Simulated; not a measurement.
Input file:

```yaml
crystal:
  lattice:
    - [-4.283505, -4.283503, -2.0e-05]
    - [8.0e-06, 4.283516, 4.283511]
    - [-4.267351, 4.267328, -4.267331]
  atoms:
    - { symbol: "N", position: [0.1671598838, 0.3338454724, 0.8474325709] }
    - { symbol: "N", position: [0.6728564884, 0.3452251749, 0.8455891744] }
    - { symbol: "N", position: [0.5004526123, 0.5004879345, 0.4996738011] }
    - { symbol: "N", position: [0.0005660387, 0.5004256522, 0.4996253756] }
    - { symbol: "N", position: [0.3281660018, 0.6558454857, 0.1537865447] }
    - { symbol: "N", position: [0.8338268058, 0.6671868106, 0.1519837564] }
    - { symbol: "N", position: [0.155814472, 0.828164377, 0.8456027766] }
    - { symbol: "N", position: [0.6728475599, 0.8281415972, 0.8455814961] }
    - { symbol: "N", position: [0.5004975519, 0.0005342206, 0.4997214479] }
    - { symbol: "N", position: [0.0004428941, 0.0003892452, 0.4997466044] }
    - { symbol: "N", position: [0.3281539226, 0.1728429473, 0.1537929957] }
    - { symbol: "N", position: [0.8451484014, 0.1728333332, 0.1537790698] }
    - { symbol: Al, position: [0.5004608877, 0.0004593185, 0.9997392911] }
    - { symbol: Al, position: [0.0005063652, 0.0005456446, 0.9997229421] }
    - { symbol: Al, position: [0.1671959803, 0.333964326, 0.3291370058] }
    - { symbol: Al, position: [0.5004886055, 0.5004929372, 0.9997137641] }
    - { symbol: Al, position: [0.000482446, 0.5005004561, 0.9997143708] }
    - { symbol: Al, position: [0.8338112112, 0.6672812319, 0.6703937368] }
    - { symbol: Sc, position: [0.8351370973, 0.1678730513, 0.6737786164] }
    - { symbol: Sc, position: [0.3331619386, 0.1678462668, 0.6737833972] }
    - { symbol: Sc, position: [0.6678273426, 0.335179942, 0.3256476515] }
    - { symbol: Sc, position: [0.3331493093, 0.6658538205, 0.6737849889] }
    - { symbol: Sc, position: [0.6678465452, 0.8331893815, 0.3256390467] }
    - { symbol: Sc, position: [0.1658239823, 0.8332131601, 0.3256525604] }
basis:
  ecutwfc: 420
kpoints:
  mp_grid: { grid: [4, 4, 3] }
hamiltonian:
  xc: pbesol
scf:
  occupations: { method: gaussian, width: 0.02 }
  n_extra_bands: 12
output:
  forces: true
  stress: true
  eigenvalues: true
  populations: true
  dos:
    method: { smearing: { sigma: 0.1, scheme: gaussian } }
    projected: true
    de: 0.02
```

Launched with
```bash
dft run input.yaml --threads 4 --pin off --max-ram 9216MiB --backend cpu --events-out ev --progress --plain --runs-dir out
```

These are results of DFT PBEsol, scalar-relativistic, plane waves, PAW, not measurements.

Part of what the program printed, abridged:

```
scf.n_extra_bands = 12 over 72 filled bands (N_el = 144.0): the run solves 84 bands
Pseudopotentials: kind: paw
Pseudopotential: N, paw, valence charge 5, recommended cutoff 420 eV (normal)
Pseudopotential: Al, paw, valence charge 3, recommended cutoff 420 eV (normal)
Pseudopotential: Sc, paw, valence charge 11, recommended cutoff 420 eV (normal)
Functional definition: PBEsol
Crystal: 24 atoms, lattice volume = 234.896 Å³
Basis set: ecut = 420 eV, 4603 PW (Γ), exchange–correlation on 90×90×100 points (8 copies of the dense FFT grid, shifted against one another)
Bands: 84, of which v1, the nominal top of the filled ones, is band 72 counted from 1 (71 counted from 0)
Symmetry: 1 space group operations
Space group: P1 (ITA 1), of the structure as read, at distance tolerance 6.2e-5 Å
k-points: 26 of 48 (time reversal used)
Initial density: superposition of atomic densities (neutral atoms: chi_scale 0, normalization atom), corrected by the library's trained network
Initial wavefunctions: pseudopotential atomic-orbital guess
Functional: x = pbesol(κ = 0.804, μ = 0.12345679), c = pbesol(β = 0.046)
SCF iter   1: F=—  HF=-20395.860872 eV  |F-HF|=—  |Δ(HF+E_count)|=         —  Δρ=1.24e-2  dr2=3.86e-1  ethr=1.77e-3  ⟨swp⟩=6.4  Hψ=8899  notcnv=0  defer=12
SCF iter   2: F=—  HF=-20395.762579 eV  |F-HF|=—  |Δ(HF+E_count)|=   9.83e-2  Δρ=3.31e-3  dr2=2.52e-2  ethr=2.68e-4  ⟨swp⟩=2.0  Hψ=3849  notcnv=0  defer=149
SCF iter   3: F=—  HF=-20395.757032 eV  |F-HF|=—  |Δ(HF+E_count)|=   5.55e-3  Δρ=1.38e-3  dr2=4.88e-3  ethr=1.75e-5  ⟨swp⟩=2.3  Hψ=3197  notcnv=0  defer=151
SCF iter   4: F=—  HF=-20395.756074 eV  |F-HF|=—  |Δ(HF+E_count)|=   9.58e-4  Δρ=5.05e-4  dr2=4.20e-4  ethr=3.39e-6  ⟨swp⟩=2.0  Hψ=3166  notcnv=0  defer=151
SCF iter   5: F=—  HF=-20395.756017 eV  |F-HF|=—  |Δ(HF+E_count)|=   5.69e-5  Δρ=1.83e-4  dr2=9.41e-5  ethr=2.92e-7  ⟨swp⟩=2.0  Hψ=3190  notcnv=0  defer=151
SCF iter   6: F=—  HF=-20395.755921 eV  |F-HF|=—  |Δ(HF+E_count)|=   9.56e-5  Δρ=3.83e-5  dr2=2.46e-6  ethr=6.54e-8  ⟨swp⟩=2.0  Hψ=3080  notcnv=0  defer=151
SCF iter   7: F=—  HF=-20395.755922 eV  |F-HF|=—  |Δ(HF+E_count)|=   2.11e-7  Δρ=2.03e-5  dr2=1.02e-6  ethr=1.71e-9  ⟨swp⟩=2.0  Hψ=3275  notcnv=0  defer=151
SCF iter   8: F=-20395.755921 eV  HF=-20395.755921 eV  |F-HF|=6.48e-9  |Δ(HF+E_count)|=   2.08e-7  Δρ=3.21e-6  dr2=1.78e-8  ethr=6.94e-11  ⟨swp⟩=10.7  Hψ=10188  notcnv=0
SCF 1 converged in 8 iterations: F = -20395.755921 eV  dr2 = 1.78e-8
SCF converged after 8 iterations
Free energy (F): -20395.755921 eV
Harris-Foulkes:  -20395.755921 eV  (|F-HF|=6.48e-9)
Internal energy: -20395.755921 eV  (E = F + TS)
E sigma→0 (E₀):  -20395.755921 eV
Fermi energy:    12.499901 eV
--- Per-component energies (eV) ---
  E_band       = -337.397146
  E_kinetic    = 3337.953106
  E_local      = -6902.972701  (includes V_loc(G=0)·N_el)
  E_nonlocal   = 1083.899150
  E_hartree    = 2492.445990
  E_xc         = -1604.168735
  E_vxc        = -1903.690443  (∫ρ·V_xc dr)
  E_paw        = -9783.640890  (= ΣΔE_a)
  E_vpaw       = -937.477031  (= ΣTr[D̂ρ^β])
  E_aug_tail   = 0.001152  (compensation charges beyond the density's cutoff)
  E_ewald      = -9020.499165
  E_core_change = 1.226170  (= ΣΔE_core)
  E_smearing   =  0.000000  (= −TS)
--- Forces (eV/Å), atoms counted from 1 ---
  atom   1  N      0.00305982    -0.00267071     0.00293760
  atom   2  N     -0.00055981     0.00135094     0.00290824
  atom   3  N     -0.00113303     0.00106173    -0.00068795
  atom   4  N     -0.00063528     0.00283143     0.00023686
  atom   5  N      0.00052898    -0.00005894    -0.00428863
  atom   6  N     -0.00297468     0.00236943    -0.00303811
  atom   7  N      0.00367546     0.00154352    -0.00109297
  atom   8  N     -0.00124911    -0.00223794    -0.00064370
  atom   9  N      0.00068188    -0.00101293    -0.00014394
  atom  10  N     -0.00089773     0.00235139     0.00113904
  atom  11  N      0.00030771     0.00439562     0.00076815
  atom  12  N     -0.00467707    -0.00017157     0.00044454
  atom  13  Al    -0.00009562    -0.00041441     0.00114596
  atom  14  Al     0.00063437    -0.00083801    -0.00034993
  atom  15  Al     0.00396556    -0.00447455     0.00174537
  atom  16  Al    -0.00000864     0.00017870     0.00059814
  atom  17  Al    -0.00014157    -0.00008687     0.00062083
  atom  18  Al    -0.00148583    -0.00048901    -0.00257986
  atom  19  Sc    -0.00076891     0.00099522    -0.00324562
  atom  20  Sc    -0.00249709     0.00006268    -0.00217673
  atom  21  Sc     0.00340938    -0.00334687     0.00012427
  atom  22  Sc    -0.00213862     0.00156900     0.00048624
  atom  23  Sc     0.00330990     0.00161043     0.00281478
  atom  24  Sc    -0.00030936    -0.00451892     0.00227796
--- Stress (GPa, compression-positive) ---
        0.005407      -0.057362       0.056877
       -0.057362       0.005684      -0.058119
        0.056877      -0.058119       0.005444
  P = ⅓ Tr σ = 0.0055 GPa (0.055 kbar)
--- Band table (eV; the first three rows and the last of 26) ---
  k-point 0: bands = ["-35.6051", "-35.5597", "-35.5038", "-35.5038", "-35.4828", "-35.4828", "-14.9472", "-14.8097", "-14.6928", "-14.6910", "-14.6910", "-14.6143", "-14.6143", "-14.4123", "-14.4123", "-14.3668", "-14.2735", "-14.2619", "-14.2619", "-14.1759", "-14.1170", "-14.1170", "-14.1036", "-14.1036", "-3.7882", "-1.9336", "-1.6161", "-1.4234", "-1.4233", "-1.3228", "-1.1891", "-1.0804", "-1.0804", "-0.6399", "-0.6399", "-0.2210", "4.7834", "4.8697", "5.8772", "5.8772", "6.3155", "6.3156", "6.6639", "6.9678", "7.4430", "7.4432", "7.8280", "8.5725", "8.6298", "8.6299", "9.0691", "9.3599", "9.3599", "9.6835", "9.6837", "10.1010", "10.1011", "10.2632", "10.2634", "10.2635", "10.3013", "1 ...
  k-point 1: bands = ["-35.6050", "-35.5597", "-35.5038", "-35.5038", "-35.4828", "-35.4828", "-14.9468", "-14.8104", "-14.6917", "-14.6916", "-14.6868", "-14.6154", "-14.6154", "-14.4101", "-14.4101", "-14.3733", "-14.2733", "-14.2622", "-14.2622", "-14.1760", "-14.1170", "-14.1170", "-14.1036", "-14.1036", "-3.6306", "-2.5197", "-1.6154", "-1.4603", "-1.4602", "-1.0864", "-1.0180", "-1.0179", "-0.8293", "-0.6603", "-0.6602", "-0.3047", "4.0395", "5.6190", "5.6190", "5.8223", "6.1978", "6.4571", "6.4571", "6.7741", "7.7755", "7.7756", "8.4606", "8.7319", "8.7319", "9.1536", "9.2623", "9.3204", "9.3205", "9.5341", "9.5952", "9.5953", "9.6949", "9.6950", "9.8155", "9.8949", "9.8949", "10.5142 ...
  k-point 2: bands = ["-35.5922", "-35.5510", "-35.5160", "-35.5041", "-35.4925", "-35.4826", "-14.8666", "-14.7453", "-14.6815", "-14.6570", "-14.6323", "-14.6033", "-14.5633", "-14.4370", "-14.4087", "-14.3621", "-14.3361", "-14.2745", "-14.2470", "-14.2250", "-14.2219", "-14.1914", "-14.1361", "-14.1110", "-3.5381", "-2.0888", "-1.7332", "-1.5150", "-1.4965", "-1.3418", "-1.1185", "-0.9975", "-0.9823", "-0.7455", "-0.6412", "-0.3720", "5.1884", "5.2639", "6.0393", "6.2626", "6.5026", "6.5838", "6.9007", "6.9163", "7.6403", "7.6578", "7.9866", "8.3982", "8.4033", "8.6149", "8.8311", "8.8961", "9.3895", "9.5282", "9.5406", "9.6516", "9.7194", "9.7401", "9.8625", "9.9072", "10.0856", "10.222 ...
  k-point 25: bands = ["-35.5683", "-35.5522", "-35.5188", "-35.5128", "-35.5043", "-35.4824", "-14.7723", "-14.7051", "-14.6503", "-14.5649", "-14.5247", "-14.5111", "-14.4872", "-14.4540", "-14.4526", "-14.4263", "-14.3994", "-14.3556", "-14.3420", "-14.3173", "-14.2717", "-14.2364", "-14.1490", "-14.1145", "-2.8925", "-2.7164", "-1.8793", "-1.5777", "-1.5674", "-1.4462", "-0.9727", "-0.9621", "-0.8944", "-0.6398", "-0.6248", "-0.5675", "5.5281", "5.6670", "6.3058", "6.6090", "6.9678", "6.9833", "7.0170", "7.2919", "7.5991", "7.8020", "7.9915", "8.1440", "8.3622", "8.5234", "8.5428", "8.7688", "8.8445", "8.9580", "9.0447", "9.2101", "9.3915", "9.5134", "9.5713", "9.7063", "9.8985", "10.159 ...
--- Löwdin populations: 24 sites ---
  site symbol q [e]
     0      N      5.8501
     1      N      5.8940
     2      N      5.8212
     3      N      5.8211
     4      N      5.8942
     5      N      5.8501
     6      N      5.8941
     7      N      5.8942
     8      N      5.7587
     9      N      5.8211
    10      N      5.8941
    11      N      5.8941
    12     Al      2.0712
    13     Al      2.0549
    14     Al      2.0919
    15     Al      2.0549
    16     Al      2.0549
    17     Al      2.0919
    18     Sc     10.0799
    19     Sc     10.0799
    20     Sc     10.0799
    21     Sc     10.0799
    22     Sc     10.0799
    23     Sc     10.0799
  spilling = 0.005652 (of n_electrons = 144.000000)
```

The calculation finished and met its thresholds.

The run took 23 s on 4 threads of Arm Neoverse V2, on a shared host, peak memory 0.95 GiB.